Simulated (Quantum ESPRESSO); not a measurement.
# CdS (Hawleyite): modes at Γ and the response to a field, part 3 of 4

Which modes does CdS (Hawleyite) have at the zone centre?

Quantum ESPRESSO 7.5; DFT LDA, scalar-relativistic, plane waves, GBRV ultrasoft pseudopotentials.

So far. Step 7 (Zone-centre analysis): The rule moves no optical mode by more than 0.2 cm⁻¹. Step 8 (Modes along a direction of q (1 0 0)): The field moves one mode, from 248 to 296 cm⁻¹; the others stay.

## 10. Zone-centre response, volume × 0.94

It starts from a fresh copy of the ground state of step 9.

ph.in

```
phonons
 &inputph
    prefix='x',
    outdir='./tmp',
    fildyn='s.dyn',
    tr2_ph=1.0d-18,
    epsil=.true.,
 /
0.000000000000 0.000000000000 0.000000000000
```

Launch:

```sh
OMP_NUM_THREADS=1 mpirun -n 4 ph.x -nk 4 -in ph.in > ph.out
```

What it wrote:

```text
[banners, grids, parts of the stress and lines that vanish by symmetry left out]
[banner, memory and clock lines left out]
Program PHONON v.7.5

     ./tmp/x.save/

     IMPORTANT: XC functional enforced from input :
     Exchange-correlation= PZ
                           (   1   1   0   0   0   0   0)
     Any further DFT definition will be discarded
     Please, verify this is what you really want

     G-vector sticks info

     negative rho (up, down):  1.927E-02 0.000E+00
     Reading collected, re-writing distributed wavefunctions in ./tmp/

     Number and degeneracy of irreps per q-point
       N         xq(1)         xq(2)         xq(3)   N irreps
       1   0.000000000   0.000000000   0.000000000       2
        3   3

     Calculation of q =    0.0000000   0.0000000   0.0000000

     phonons

     bravais-lattice index     =            2
     lattice parameter (alat)  =      10.6416  a.u.
     unit-cell volume          =     301.2728 (a.u.)^3
     number of atoms/cell      =            2
     number of atomic types    =            2
     kinetic-energy cut-off    =      50.0000  Ry
     charge density cut-off    =     400.0000  Ry
     convergence threshold     =      1.0E-18
     beta                      =       0.7000
     number of iterations used =            4
     Exchange-correlation= PZ
                           (   1   1   0   0   0   0   0)

     celldm(1)=   10.64159  celldm(2)=    0.00000  celldm(3)=    0.00000
     celldm(4)=    0.00000  celldm(5)=    0.00000  celldm(6)=    0.00000

     crystal axes: (cart. coord. in units of alat)
               a(1) = ( -0.5000  0.0000  0.5000 )
               a(2) = (  0.0000  0.5000  0.5000 )
               a(3) = ( -0.5000  0.5000  0.0000 )

     reciprocal axes: (cart. coord. in units 2 pi/alat)
               b(1) = ( -1.0000 -1.0000  1.0000 )
               b(2) = (  1.0000  1.0000  1.0000 )
               b(3) = ( -1.0000  1.0000 -1.0000 )

     Atoms inside the unit cell:

     Cartesian axes

     site n.  atom      mass           positions (alat units)
        1  Cd    112.4140   tau(    1) = (    0.00000    0.00000    0.00000  )
        2  S      32.0600   tau(    2) = (   -0.25000    0.25000    0.25000  )

     Computing dynamical matrix for
                    q = (   0.0000000   0.0000000   0.0000000 )

     25 Sym.Ops. (with q -> -q+G )

     G cutoff = 1147.3965  (  40821 G-vectors)     FFT grid: ( 48, 48, 48)
     G cutoff =  573.6982  (  14331 G-vectors)  smooth grid: ( 36, 36, 36)
     number of k points=    29
                       cart. coord. in units 2pi/alat
        k(    1) = (   0.0000000   0.0000000   0.0000000), wk =   0.0039062
        k(    2) = (  -0.1250000   0.1250000  -0.1250000), wk =   0.0312500
        k(    3) = (  -0.2500000   0.2500000  -0.2500000), wk =   0.0312500
        [... further k-points left out ...]

     PseudoPot. # 1 for Cd read from file:
     ./pseudo/Cd.upf
     Pseudo is Ultrasoft + core correction, Zval = 12.0
     Using radial grid of  889 points,  6 beta functions with:
                l(1) =   0
                l(2) =   0
                l(3) =   1
                l(4) =   1
                l(5) =   2
                l(6) =   2
     Q(r) pseudized with  6 coefficients,  rinner =    1.000   1.000   1.000
                                                       1.000   1.000

     PseudoPot. # 2 for S  read from file:
     ./pseudo/S.upf
     Pseudo is Ultrasoft + core correction, Zval =  6.0
     Using radial grid of  907 points,  6 beta functions with:
                l(1) =   0
                l(2) =   0
                l(3) =   1
                l(4) =   1
                l(5) =   2
                l(6) =   2
     Q(r) pseudized with  8 coefficients,  rinner =    1.300   1.300   1.300
                                                       1.300   1.300

     Mode symmetry, T_d (-43m)  point group:

     Electric field:
     Dielectric constant
     Born effective charges as d Force / d E

     Atomic displacements:
     There are    2 irreducible representations

     Representation     1      3 modes -  To be done

     Representation     2      3 modes -  To be done

     Alpha used in Ewald sum =   2.8000

     negative rho (up, down):  1.927E-02 0.000E+00

     Electric Fields Calculation

      iter #   1   av.it.:   8.1
      thresh= 1.000E-02 alpha_mix =  0.700 |ddv_scf|^2 =  5.680E-08

      iter #   2   av.it.:  17.3
      thresh= 2.383E-05 alpha_mix =  0.700 |ddv_scf|^2 =  5.014E-09

      iter #   3   av.it.:  16.8
      thresh= 7.081E-06 alpha_mix =  0.700 |ddv_scf|^2 =  4.912E-11

      iter #   4   av.it.:  17.0
      thresh= 7.009E-07 alpha_mix =  0.700 |ddv_scf|^2 =  1.993E-12

      iter #   5   av.it.:  17.0
      thresh= 1.412E-07 alpha_mix =  0.700 |ddv_scf|^2 =  1.333E-13

      iter #   6   av.it.:  17.1
      thresh= 3.652E-08 alpha_mix =  0.700 |ddv_scf|^2 =  8.251E-16

      iter #   7   av.it.:  17.1
      thresh= 2.872E-09 alpha_mix =  0.700 |ddv_scf|^2 =  1.757E-17

      iter #   8   av.it.:  17.3
      thresh= 4.191E-10 alpha_mix =  0.700 |ddv_scf|^2 =  8.668E-20

     End of electric fields calculation

          Dielectric constant in cartesian axis

          (       7.274150626       0.000000000      -0.000000000 )
          (       0.000000000       7.274150626       0.000000000 )
          (      -0.000000000       0.000000000       7.274150626 )

          Effective charges (d Force / dE) in cartesian axis without acoustic sum rule applied (asr)

           atom    1  Cd    Mean Z*:        2.08418
      Ex  (        2.08418       -0.00000       -0.00000 )
      Ey  (       -0.00000        2.08418        0.00000 )
      Ez  (       -0.00000        0.00000        2.08418 )
           atom    2  S     Mean Z*:       -2.10815
      Ex  (       -2.10815        0.00000       -0.00000 )
      Ey  (        0.00000       -2.10815       -0.00000 )
      Ez  (        0.00000       -0.00000       -2.10815 )

          Effective charges Sum: Mean:       -0.02397
             -0.02397       -0.00000       -0.00000
              0.00000       -0.02397        0.00000
             -0.00000        0.00000       -0.02397

          Effective charges (d Force / dE) in cartesian axis with asr applied:
           atom    1  Cd    Mean Z*:        2.09616
      E*x (        2.09616       -0.00000       -0.00000 )
      E*y (       -0.00000        2.09616        0.00000 )
      E*z (       -0.00000        0.00000        2.09616 )
           atom    2  S     Mean Z*:       -2.09616
      E*x (       -2.09616        0.00000        0.00000 )
      E*y (        0.00000       -2.09616       -0.00000 )
      E*z (        0.00000       -0.00000       -2.09616 )

     Representation #   1 modes #   1   2   3

     Self-consistent Calculation

      iter #   1   av.it.:   7.1
      thresh= 1.000E-02 alpha_mix =  0.700 |ddv_scf|^2 =  1.004E-07

      iter #   2   av.it.:  17.4
      thresh= 3.168E-05 alpha_mix =  0.700 |ddv_scf|^2 =  1.223E-08

      iter #   3   av.it.:  17.2
      thresh= 1.106E-05 alpha_mix =  0.700 |ddv_scf|^2 =  1.320E-10

      iter #   4   av.it.:  17.3
      thresh= 1.149E-06 alpha_mix =  0.700 |ddv_scf|^2 =  3.876E-12

      iter #   5   av.it.:  17.2
      thresh= 1.969E-07 alpha_mix =  0.700 |ddv_scf|^2 =  1.043E-13

      iter #   6   av.it.:  17.6
      thresh= 3.230E-08 alpha_mix =  0.700 |ddv_scf|^2 =  4.583E-16

[...]
End of self-consistent calculation

     Convergence has been achieved

     Representation #   2 modes #   4   5   6

     Self-consistent Calculation

[...]
iter #   2   av.it.:  17.5
      thresh= 1.026E-04 alpha_mix =  0.700 |ddv_scf|^2 =  1.480E-07

      iter #   3   av.it.:  17.3
      thresh= 3.847E-05 alpha_mix =  0.700 |ddv_scf|^2 =  1.677E-10

      iter #   4   av.it.:  18.1
      thresh= 1.295E-06 alpha_mix =  0.700 |ddv_scf|^2 =  7.150E-12

      iter #   5   av.it.:  18.2
      thresh= 2.674E-07 alpha_mix =  0.700 |ddv_scf|^2 =  1.332E-13

      iter #   6   av.it.:  17.8
      thresh= 3.650E-08 alpha_mix =  0.700 |ddv_scf|^2 =  4.620E-16

      iter #   7   av.it.:  18.0
      thresh= 2.149E-09 alpha_mix =  0.700 |ddv_scf|^2 =  1.022E-17

      iter #   8   av.it.:  18.0
      thresh= 3.196E-10 alpha_mix =  0.700 |ddv_scf|^2 =  1.445E-19

     End of self-consistent calculation

     Convergence has been achieved

     Number of q in the star =    1
     List of q in the star:
          1   0.000000000   0.000000000   0.000000000

          Dielectric constant in cartesian axis

          (       7.274150626       0.000000000      -0.000000000 )
          (       0.000000000       7.274150626       0.000000000 )
          (      -0.000000000       0.000000000       7.274150626 )

          Effective charges (d Force / dE) in cartesian axis without acoustic sum rule applied (asr)

           atom    1  Cd    Mean Z*:        2.08418
      Ex  (        2.08418       -0.00000       -0.00000 )
      Ey  (       -0.00000        2.08418        0.00000 )
      Ez  (       -0.00000        0.00000        2.08418 )
           atom    2  S     Mean Z*:       -2.10815
      Ex  (       -2.10815        0.00000       -0.00000 )
      Ey  (        0.00000       -2.10815       -0.00000 )
      Ez  (        0.00000       -0.00000       -2.10815 )

          Effective charges Sum: Mean:       -0.02397
             -0.02397       -0.00000       -0.00000
              0.00000       -0.02397        0.00000
             -0.00000        0.00000       -0.02397

          Effective charges (d Force / dE) in cartesian axis with asr applied:
           atom    1  Cd    Mean Z*:        2.09616
      E*x (        2.09616       -0.00000       -0.00000 )
      E*y (       -0.00000        2.09616        0.00000 )
      E*z (       -0.00000        0.00000        2.09616 )
           atom    2  S     Mean Z*:       -2.09616
      E*x (       -2.09616        0.00000        0.00000 )
      E*y (        0.00000       -2.09616       -0.00000 )
      E*z (        0.00000       -0.00000       -2.09616 )

     Diagonalizing the dynamical matrix

     q = (    0.000000000   0.000000000   0.000000000 )

 **************************************************************************
     freq (    1) =      -0.193668 [THz] =      -6.460053 [cm-1]
     freq (    2) =      -0.193668 [THz] =      -6.460053 [cm-1]
     freq (    3) =      -0.193668 [THz] =      -6.460053 [cm-1]
     freq (    4) =       8.294882 [THz] =     276.687484 [cm-1]
     freq (    5) =       8.294882 [THz] =     276.687484 [cm-1]
     freq (    6) =       8.294882 [THz] =     276.687484 [cm-1]
 **************************************************************************

     Mode symmetry, T_d (-43m)  point group:

     freq (   1-   3) =         -6.5  [cm-1]   --> T_2  G_15 P_4   I+R
     freq (   4-   6) =        276.7  [cm-1]   --> T_2  G_15 P_4   I+R
```

Run time: 59 s. Hardware: 4 MPI ranks of Intel Xeon Gold 6455B (Sapphire Rapids), shared host.

Read from the output:

```
miss of the charge sum rule                                       : 0.02397 e
largest acoustic frequency at the zone centre before the sum rule : -6.46 cm⁻¹
highest optical zone-centre mode (no LO-TO term)                  : 276.7 cm⁻¹
lowest optical zone-centre mode                                   : 276.7 cm⁻¹
mean high-frequency dielectric constant                           : 7.274
largest Born charge in size (third of the trace)                  : 2.108 e
```

Born charge (rows field, columns displacement), before the sum rule (e), principal values of the symmetric part by kind of site:

```csv
atom,atoms with these values,low,middle,high,mean
Cd1,1,2.08,2.08,2.08,2.08
S2,1,-2.11,-2.11,-2.11,-2.11
```

In full for S2:

```
-2.11  0.00  0.00
 0.00 -2.11  0.00
 0.00  0.00 -2.11
```

High-frequency dielectric tensor:

```
7.27 0.00 0.00
0.00 7.27 0.00
0.00 0.00 7.27
```

The highest optical mode without the LO-TO term lies at 276.7 cm⁻¹.

## 11. Self-consistent run for the response, volume × 0.97

scf.in

```
 &control
    calculation='scf',
    prefix='x',
    outdir='./tmp',
    pseudo_dir='./pseudo',
    tprnfor=.true.,
    tstress=.true.,
 /
 &system
    ibrav=2,
    celldm(1)=10.75361768,
    nat=2,
    ntyp=2,
    ecutwfc=50.0,
    ecutrho=400.0,
    occupations='fixed',
    nbnd=11,
 /
 &electrons
    conv_thr=1.0d-12,
    mixing_beta=0.7,
    electron_maxstep=100,
 /
ATOMIC_SPECIES
 Cd    112.4140  Cd.upf
 S      32.0600  S.upf
ATOMIC_POSITIONS crystal
 Cd     0.000000000   0.000000000   0.000000000
 S      0.250000000   0.250000000   0.250000000
K_POINTS automatic
 8 8 8 0 0 0
```

Launch:

```sh
OMP_NUM_THREADS=1 mpirun -n 4 pw.x -nk 4 -in scf.in > scf.out
```

What it wrote:

```text
[banners, grids, parts of the stress and lines that vanish by symmetry left out]
[banner, memory and clock lines left out]
Program PWSCF v.7.5

[...]
kinetic-energy cutoff     =      50.0000  Ry
     charge density cutoff     =     400.0000  Ry
     scf convergence threshold =      1.0E-12
[...]
Exchange-correlation=  SLA  PZ   NOGX NOGC
                           (   1   1   0   0   0   0   0)
[...]
24 Sym. Ops. (no inversion) found
[...]
number of k points=    29
[...]
c_bands:  1 eigenvalues not converged
[...]
End of self-consistent calculation
[...]
highest occupied, lowest unoccupied level (ev):     6.3567    7.3359
!    total energy              =    -138.69730133 Ry
[...]
convergence has been achieved in  13 iterations
[...]
atom    1 type  1   force =     0.00000000    0.00000000    0.00000000
     atom    2 type  2   force =     0.00000000    0.00000000    0.00000000
     Total force =     0.000000     Total SCF correction =     0.000000
[...]
total   stress  (Ry/bohr**3)                   (kbar)     P=       26.02
[...]
XML data file, charge density, pseudopotentials, collected wavefunctions
```

Run time: 5.5 s. Hardware: 4 MPI ranks.

Read from the output:

| Property | Result |
| --- | --- |
| volume per atom | 23.03 Å³ |
| pressure | 2.602 GPa |
| gap on the k-mesh | 0.9792 eV |

## 12. Zone-centre response, volume × 0.97

It starts from a fresh copy of the ground state of step 11.

ph.in is that of step 10.

Launch:

```sh
OMP_NUM_THREADS=1 mpirun -n 4 ph.x -nk 4 -in ph.in > ph.out
```

What it wrote:

```text
[banners, grids, parts of the stress and lines that vanish by symmetry left out]
[banner, memory and clock lines left out]
Program PHONON v.7.5

[...]
Exchange-correlation= PZ
                           (   1   1   0   0   0   0   0)
[...]
kinetic-energy cut-off    =      50.0000  Ry
     charge density cut-off    =     400.0000  Ry
     convergence threshold     =      1.0E-18
[...]
Exchange-correlation= PZ
                           (   1   1   0   0   0   0   0)
[...]
q = (   0.0000000   0.0000000   0.0000000 )
     25 Sym.Ops. (with q -> -q+G )
     G cutoff = 1171.6811  (  41871 G-vectors)     FFT grid: ( 50, 50, 50)
     G cutoff =  585.8406  (  14841 G-vectors)  smooth grid: ( 36, 36, 36)
     number of k points=    29
[...]
Mode symmetry, T_d (-43m)  point group:
[...]
Dielectric constant
[...]
End of electric fields calculation
          Dielectric constant in cartesian axis
[...]
Ey  (       -0.00000        2.12565       -0.00000 )
      Ez  (        0.00000        0.00000        2.12565 )
           atom    2  S     Mean Z*:       -2.15050
      Ex  (       -2.15050        0.00000       -0.00000 )
      Ey  (       -0.00000       -2.15050        0.00000 )
      Ez  (       -0.00000        0.00000       -2.15050 )
          Effective charges Sum: Mean:       -0.02484
[...]
Effective charges (d Force / dE) in cartesian axis with asr applied:
           atom    1  Cd    Mean Z*:        2.13808
[...]
atom    2  S     Mean Z*:       -2.13808
[...]
q = (    0.000000000   0.000000000   0.000000000 )
[...]
freq (    1) =      -0.219198 [THz] =      -7.311653 [cm-1]
     freq (    2) =      -0.219198 [THz] =      -7.311653 [cm-1]
     freq (    3) =      -0.219198 [THz] =      -7.311653 [cm-1]
     freq (    4) =       7.856994 [THz] =     262.081096 [cm-1]
     freq (    5) =       7.856994 [THz] =     262.081096 [cm-1]
     freq (    6) =       7.856994 [THz] =     262.081096 [cm-1]
[...]
Mode symmetry, T_d (-43m)  point group:
     freq (   1-   3) =         -7.3  [cm-1]   --> T_2  G_15 P_4   I+R
     freq (   4-   6) =        262.1  [cm-1]   --> T_2  G_15 P_4   I+R
```

The job ended after 60 s (4 MPI ranks).

Numbers from this step:

```yaml
miss_of_the_charge_sum_rule: 0.02485 e
largest_acoustic_frequency_at_the_zone_centre_before_the_sum_rule: -7.31 cm⁻¹
highest_optical_zone_centre_mode_no_lo_to_term: 262.1 cm⁻¹
lowest_optical_zone_centre_mode: 262.1 cm⁻¹
mean_high_frequency_dielectric_constant: 7.426
largest_born_charge_in_size_third_of_the_trace: 2.151 e
```

Born charge (rows field, columns displacement), before the sum rule (e), principal values of the symmetric part by kind of site:

```csv
atom,atoms with these values,low,middle,high,mean
Cd1,1,2.13,2.13,2.13,2.13
S2,1,-2.15,-2.15,-2.15,-2.15
```

In full for S2:

```
-2.15  0.00  0.00
 0.00 -2.15  0.00
 0.00  0.00 -2.15
```

The highest optical mode without the LO-TO term lies at 262.1 cm⁻¹, -14.6 from the run before.

## 13. Ground state, volume × 1.03

Changes to scf.in since step 11:

```diff
@@ -10,3 +10,3 @@
     ibrav=2,
-    celldm(1)=10.75361768,
+    celldm(1)=10.97092103,
     nat=2,
```

Launch:

```sh
OMP_NUM_THREADS=1 mpirun -n 4 pw.x -nk 4 -in scf.in > scf.out
```

What it wrote:

```text
[banners, grids, parts of the stress and lines that vanish by symmetry left out]
[banner, memory and clock lines left out]
Program PWSCF v.7.5

[...]
kinetic-energy cutoff     =      50.0000  Ry
     charge density cutoff     =     400.0000  Ry
     scf convergence threshold =      1.0E-12
[...]
Exchange-correlation=  SLA  PZ   NOGX NOGC
                           (   1   1   0   0   0   0   0)
[...]
24 Sym. Ops. (no inversion) found
[...]
number of k points=    29
[...]
End of self-consistent calculation
[...]
highest occupied, lowest unoccupied level (ev):     5.5335    6.3934
!    total energy              =    -138.69830535 Ry
[...]
convergence has been achieved in  12 iterations
[...]
atom    1 type  1   force =     0.00000000    0.00000000    0.00000000
     atom    2 type  2   force =     0.00000000    0.00000000    0.00000000
     Total force =     0.000000     Total SCF correction =     0.000000
[...]
total   stress  (Ry/bohr**3)                   (kbar)     P=      -16.61
[...]
XML data file, charge density, pseudopotentials, collected wavefunctions
```

It took 5.4 s on 4 MPI ranks; 21 s of CPU time.

Numbers from this step:

- volume per atom: 24.46 Å³
- pressure: -1.661 GPa
- gap on the k-mesh: 0.8599 eV

## 14. Linear response at Γ, volume × 1.03

It starts from a fresh copy of the ground state of step 13.

ph.in is that of step 12.

Launch:

```sh
OMP_NUM_THREADS=1 mpirun -n 4 ph.x -nk 4 -in ph.in > ph.out
```

What it wrote:

```text
[banners, grids, parts of the stress and lines that vanish by symmetry left out]
[banner, memory and clock lines left out]
Program PHONON v.7.5

[...]
Exchange-correlation= PZ
                           (   1   1   0   0   0   0   0)
[...]
kinetic-energy cut-off    =      50.0000  Ry
     charge density cut-off    =     400.0000  Ry
     convergence threshold     =      1.0E-18
[...]
Exchange-correlation= PZ
                           (   1   1   0   0   0   0   0)
[...]
q = (   0.0000000   0.0000000   0.0000000 )
     25 Sym.Ops. (with q -> -q+G )
     G cutoff = 1219.5130  (  44543 G-vectors)     FFT grid: ( 50, 50, 50)
     G cutoff =  609.7565  (  15665 G-vectors)  smooth grid: ( 36, 36, 36)
     number of k points=    29
[...]
Mode symmetry, T_d (-43m)  point group:
[...]
Dielectric constant
[...]
End of electric fields calculation
          Dielectric constant in cartesian axis
[...]
Ey  (        0.00000        2.20497        0.00000 )
      Ez  (        0.00000       -0.00000        2.20497 )
           atom    2  S     Mean Z*:       -2.23227
      Ex  (       -2.23227        0.00000       -0.00000 )
      Ey  (       -0.00000       -2.23227        0.00000 )
      Ez  (       -0.00000        0.00000       -2.23227 )
          Effective charges Sum: Mean:       -0.02730
[...]
Effective charges (d Force / dE) in cartesian axis with asr applied:
           atom    1  Cd    Mean Z*:        2.21862
[...]
atom    2  S     Mean Z*:       -2.21862
[...]
q = (    0.000000000   0.000000000   0.000000000 )
[...]
freq (    1) =      -0.163465 [THz] =      -5.452619 [cm-1]
     freq (    2) =      -0.163465 [THz] =      -5.452619 [cm-1]
     freq (    3) =      -0.163465 [THz] =      -5.452619 [cm-1]
     freq (    4) =       7.052585 [THz] =     235.248899 [cm-1]
     freq (    5) =       7.052585 [THz] =     235.248899 [cm-1]
     freq (    6) =       7.052585 [THz] =     235.248899 [cm-1]
[...]
Mode symmetry, T_d (-43m)  point group:
     freq (   1-   3) =         -5.5  [cm-1]   --> T_2  G_15 P_4   I+R
     freq (   4-   6) =        235.2  [cm-1]   --> T_2  G_15 P_4   I+R
```

The job ended after 62 s (4 MPI ranks).

Numbers from this step:

| Quantity | Value |
| --- | --- |
| miss of the charge sum rule | 0.02730 e |
| largest acoustic frequency at the zone centre before the sum rule | -5.45 cm⁻¹ |
| highest optical zone-centre mode (no LO-TO term) | 235.2 cm⁻¹ |
| lowest optical zone-centre mode | 235.2 cm⁻¹ |
| mean high-frequency dielectric constant | 7.874 |
| largest Born charge in size (third of the trace) | 2.232 e |

Born charge (rows field, columns displacement), before the sum rule (e), principal values of the symmetric part by kind of site:

```csv
atom,atoms with these values,low,middle,high,mean
Cd1,1,2.21,2.21,2.21,2.21
S2,1,-2.23,-2.23,-2.23,-2.23
```

In full for Cd1:

```
2.21 0.00 0.00
0.00 2.21 0.00
0.00 0.00 2.21
```

The highest optical mode without the LO-TO term lies at 235.2 cm⁻¹, -26.8 from the run before.

[end of part 3 of 4]

[Host names and launcher messages were left out of these logs when they were recorded.]

[Logs are printed without paths, hosts, clocks, repeated set-up lines and the standing remarks that a program may print on its own settings, such as how far it seeks lower states.]

[Hosts, paths, dates, database ids (printed as entryN), source tags and the programs' standing remarks are cut or masked in the printed files.]
